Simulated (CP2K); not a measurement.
**TaP under changes of volume**

One of the cells (21.641 Å³/atom); the others are scaled copies at fixed shape and fractional positions:

```
Ta P
1.0
     3.94103    0.00000    0.00000
     1.97052    3.41303    0.00000
     1.97052    1.13768    3.21784
Ta P
1 1
Direct
  0.00000 0.00000 0.00000
  0.75000 0.75000 0.75000
```

The cell was built by a generator and needn't be a form met in nature.

- Program: CP2K 2026.2
- Functional: PBE
- Potentials or basis: POTENTIAL_UZH Ta GTH-PBE-q13, P GTH-PBE-q5; TZVP-MOLOPT-PBE-GTH basis
- Density cutoff: 6123 eV
- k mesh: 8 × 8 × 8
- Occupations: fermi-dirac, width 0.05 eV
- Spin: no spin polarisation

| volume (Å³/atom) | energy over the lowest point (meV/atom) | pressure (GPa) |
| --- | --- | --- |
| 20.343 | 27.85 | 7.9 |
| 20.776 | 10.97 | 4.8 |
| 21.209 | 1.94 | 2.1 |
| 21.641 | 0.00 | -0.4 |
| 22.074 | 4.48 | -2.7 |
| 22.507 | 14.77 | -4.8 |
| 22.940 | ? | ? |

Problem. What does the run at 22.940 Å³/atom give?

Solution. Energy over the lowest point 30.32 meV/atom; pressure -6.6 GPa.

Worked out: A Birch-Murnaghan fit of order 3 (a polynomial in V^(-2/3)) to the other rows has its minimum at 21.55 Å³/atom with B0 = V·E''(V) = 121 GPa and B' = 4.0. It gives 30.33 meV/atom at 22.940 Å³/atom, against the run's 30.32, and -dE/dV = -6.7 GPa, against -6.6.

Energies are extrapolated to zero smearing.

Caveats: the basis of atomic orbitals isn't converged, which shifts pressures, moduli and gaps.

Cost: 7 timed runs behind this (PBE single point; inputs of 2 atoms) took 24 to 34 s of wall time each (median 26 s), on one thread of AMD EPYC 9R45 (Zen 5). Launch command: `OMP_NUM_THREADS=1 cp2k.psmp -i tap_eos.inp -o tap_eos.out`. The hosts were shared with other jobs.
